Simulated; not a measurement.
**GdS (rocksalt): other levels of theory at one geometry**

One table from this session's results is given with a row withheld; the runs are named, their logs left out.

Computed with an electronic-structure code (DFT at several levels, plane waves, PAW, unless a step's input says otherwise).

5 further runs of the same task are left out: 5 that didn't finish.

## The system as given

The structure is trigonal, space group R-3m (No. 166). The conventional cell has a = 3.960 Å, b = 3.960 Å, c = 9.742 Å, α = 90.00°, β = 90.00°, γ = 120.00°. Around Gd (site symmetry -3m) lie 6 S at 2.80 Å. S (site symmetry -3m) is surrounded by 6 Gd at 2.80 Å.

As a file:

```xyz
4
Lattice="0.0000 2.8004 2.8004 2.8004 0.0000 2.8004 5.6165 5.6165 -0.0157" Properties=species:S:1:pos:R:3 pbc="T T T"
Gd    2.8043    2.8043    2.7964
S     0.0000    0.0000    0.0000
Gd    5.6125    5.6125    2.7886
S     2.8082    2.8082   -0.0079
```

An earlier run at PBE left this cell at 22.053 Å³/atom and 0.00 GPa (10×10×5 mesh), no gap, moments in the atoms' spheres Gd 6.84, -6.84 μB. The large moments point both ways and cancel.

Levels to run: r²SCAN; PBEsol; LDA. Hardware: 2 threads of Intel Xeon Platinum 8259CL at 2.50GHz (Skylake/Cascade Lake), shared host.

The first run:

Input file input.yaml:

```yaml
crystal:
  lattice:
    - [0.0, 2.8003623393, 2.8003623393]
    - [2.8003623393, 0.0, 2.8003623393]
    - [5.6164501479, 5.6164501479, -0.0157254693]
  atoms:
    - { symbol: Gd, position: [0.5, 0.5, 0.25], spin: 7.0 }
    - { symbol: S, position: [3.4e-09, 3.4e-09, -5.1e-09] }
    - { symbol: Gd, position: [0.5, 0.5, 0.75], spin: -7.0 }
    - { symbol: S, position: [-3.4e-09, -3.4e-09, 0.5000000051] }
basis:
  ecutwfc: 500
  ecutrho_ratio: 4
kpoints:
  mp_grid: { grid: [10, 10, 5] }
hamiltonian:
  xc: r2scan
scf:
  occupations: { method: gaussian, width: 0.05 }
output:
  forces: true
  stress: true
  eigenvalues: true
  populations: true
  hubbard: { sites: [{ species: Gd, l: f }] }
  write_density: true
  write_potential: true
  elf: true
  volumetric_format: npy
magnetization:
  spin_polarized: true
```

On the command line:

```sh
$ dft run input.yaml --threads 2 --pin off --max-ram 2662MiB --backend cpu --events-out ev --progress --plain --runs-dir out
```

Among the steps run: r²SCAN; PBEsol; LDA.

One table of the session follows, with a row left open; its other results are not shown here.

| level | pressure (GPa) | largest spin moment (μB) |
| --- | --- | --- |
| PBE | 0.0 | 6.84 |
| LDA | ? | ? |
| PBEsol | -4.0 | 6.84 |
| r²SCAN | -0.9 | 7.04 |

Estimate the missing values for LDA.

As computed: pressure (GPa): -6.3; largest spin moment (μB): 6.81. In the column «pressure (GPa)» it is the lowest.

The pressure runs from -6.3 GPa (LDA) to 0.0 GPa (PBE); a negative pressure means that level wants a smaller cell, a positive one a larger cell. Total energies of different levels have different zeros and can't be compared.

To keep in mind: Warnings in the runs' records: stability check not made, anti translation declined.

Timing: 4 timed runs behind this (inputs of 4 atoms) needed 13 s to 1.8 min of wall time each, on 2 threads of Intel Xeon Platinum 8259CL (Skylake/Cascade Lake). Of these: PBEsol single point, 13 s; LDA single point, 14 s; r2SCAN single point, 40 s. Each time covers all that its run computed. The machines were shared, so the times are rough. The program was a development build.
